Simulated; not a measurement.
Molecular dynamics on a 2×2×1 supercell (16 atoms) of Al2SbP (ordering on wurtzite), relaxed with r2SCAN. Forces come from r2SCAN: a Nosé-Hoover thermostat at fixed volume, 300 K, steps of 3 fs. Computed, non-magnetic; the trajectory is short and the cell small, so nothing here is a converged average. The structure comes from a prototype and may be hypothetical.

```yaml
crystal:
  lattice:
    - [8.208101346, -1.0e-10, 0.0]
    - [-4.104050673, 7.1084242825, 0.0]
    - [0.0, 0.0, 6.7835525621]
  atoms:
    - { symbol: P, position: [0.3333333333, 0.1666666667, 0.0015251259] }
    - { symbol: Sb, position: [0.1666666667, 0.3333333333, 0.4955651495] }
    - { symbol: Al, position: [0.3333333333, 0.1666666667, 0.6502041408] }
    - { symbol: Al, position: [0.1666666667, 0.3333333333, 0.1027055838] }
    - { symbol: P, position: [0.3333333333, 0.6666666667, 0.0015251259] }
    - { symbol: Sb, position: [0.1666666667, 0.8333333333, 0.4955651495] }
    - { symbol: Al, position: [0.3333333333, 0.6666666667, 0.6502041408] }
    - { symbol: Al, position: [0.1666666667, 0.8333333333, 0.1027055838] }
    - { symbol: P, position: [0.8333333333, 0.1666666667, 0.0015251259] }
    - { symbol: Sb, position: [0.6666666667, 0.3333333333, 0.4955651495] }
    - { symbol: Al, position: [0.8333333333, 0.1666666667, 0.6502041408] }
    - { symbol: Al, position: [0.6666666667, 0.3333333333, 0.1027055838] }
    - { symbol: P, position: [0.8333333333, 0.6666666667, 0.0015251259] }
    - { symbol: Sb, position: [0.6666666667, 0.8333333333, 0.4955651495] }
    - { symbol: Al, position: [0.8333333333, 0.6666666667, 0.6502041408] }
    - { symbol: Al, position: [0.6666666667, 0.8333333333, 0.1027055838] }
kpoints:
  mp_grid: { grid: [3, 3, 2] }
hamiltonian:
  xc: r2scan
scf:
  occupations: { method: fermi_dirac, width: 0.026 }
md:
  ensemble: nvt_nose_hoover
  temperature: 300
  timestep: 3.0
  n_steps: 20
  initial_velocities: maxwell_boltzmann
  seed: 6023
```

Command: `dft run input.yaml --threads 4 --pin off --max-ram 3686MiB --backend cpu --events-out ev --progress --plain --runs-dir out`.

**Question.** It ran on 4 threads of Arm Neoverse V1, on a shared host. About how long did it take, and how much host memory at the peak?

**Answer.** About 4.9 min, with a peak of 1.7 GiB.

| step | t (fs) | T (K) | free energy F from step 0 (meV/atom) | kinetic energy (meV/atom) | largest force (eV/Å) |
| --- | --- | --- | --- | --- | --- |
| 0 | 0 | 300 | 0.0 | 36.4 | 0.02 |
| 1 | 3 | 291 | 1.1 | 35.3 | 0.37 |
| 2 | 6 | 266 | 4.1 | 32.3 | 0.70 |
| 3 | 9 | 230 | 8.6 | 27.9 | 0.99 |
| 4 | 12 | 188 | 13.7 | 22.8 | 1.24 |
| 5 | 15 | 146 | 18.9 | 17.7 | 1.42 |
| 6 | 18 | 110 | 23.3 | 13.4 | 1.53 |
| 7 | 21 | 84 | 26.5 | 10.2 | 1.55 |
| 8 | 24 | 70 | 28.3 | 8.5 | 1.50 |
| 9 | 27 | 68 | 28.5 | 8.3 | 1.39 |
| 10 | 30 | 78 | 27.5 | 9.4 | 1.24 |
| 11 | 33 | 95 | 25.4 | 11.5 | 1.09 |
| 12 | 36 | 118 | 22.8 | 14.3 | 1.03 |
| 13 | 39 | 143 | 19.9 | 17.3 | 0.95 |
| 14 | 42 | 168 | 17.1 | 20.3 | 0.90 |
| 15 | 45 | 190 | 14.7 | 23.0 | 0.88 |
| 16 | 48 | 208 | 12.8 | 25.2 | 0.85 |
| 17 | 51 | 219 | 11.8 | 26.6 | 0.81 |
| 18 | 54 | 223 | 11.7 | 27.1 | 0.83 |
| 19 | 57 | 220 | 12.6 | 26.6 | 0.83 |
| 20 | 60 | 209 | 14.3 | 25.3 | 0.88 |

The temperature starts at 300 K, is lowest at step 9 (68 K, 27 fs) and ends at 209 K. The thermostat hasn't had time to restore it. The atoms start on their lattice sites with kinetic energy alone, so much of it first passes into potential energy. By the last step the atoms have moved 0.09 Å in the root mean square, the drift of the whole cell taken out, 0.13 Å at most.

Positions (Å) and forces (eV/Å) at step 20:
```
P    2.056   1.164   0.061    -0.228  -0.073  -0.844
Sb   0.046   2.398   3.366     0.168   0.500  -0.281
Al   2.043   1.106   4.343     0.075   0.188   0.787
Al  -0.031   2.308   0.676     0.394   0.417   0.273
P    0.094   4.712   0.005    -0.511   0.184  -0.083
Sb  -2.159   5.870   3.321     0.344  -0.309   0.122
Al  -0.002   4.818   4.382    -0.049  -0.151   0.038
Al  -2.012   5.917   0.664     0.113  -0.300   0.025
P    6.144   1.240   0.032    -0.368  -0.081  -0.366
Sb   4.125   2.312   3.409    -0.200  -0.093  -0.594
Al   6.239   1.244   4.397    -0.174  -0.137   0.534
Al   4.013   2.432   0.693     0.479  -0.301   0.384
P    4.099   4.736   0.014    -0.008   0.428  -0.198
Sb   2.092   5.993   3.375    -0.478  -0.094  -0.323
Al   4.009   4.663   4.394     0.346   0.143   0.415
Al   2.066   6.004   0.691     0.097  -0.321   0.111
```
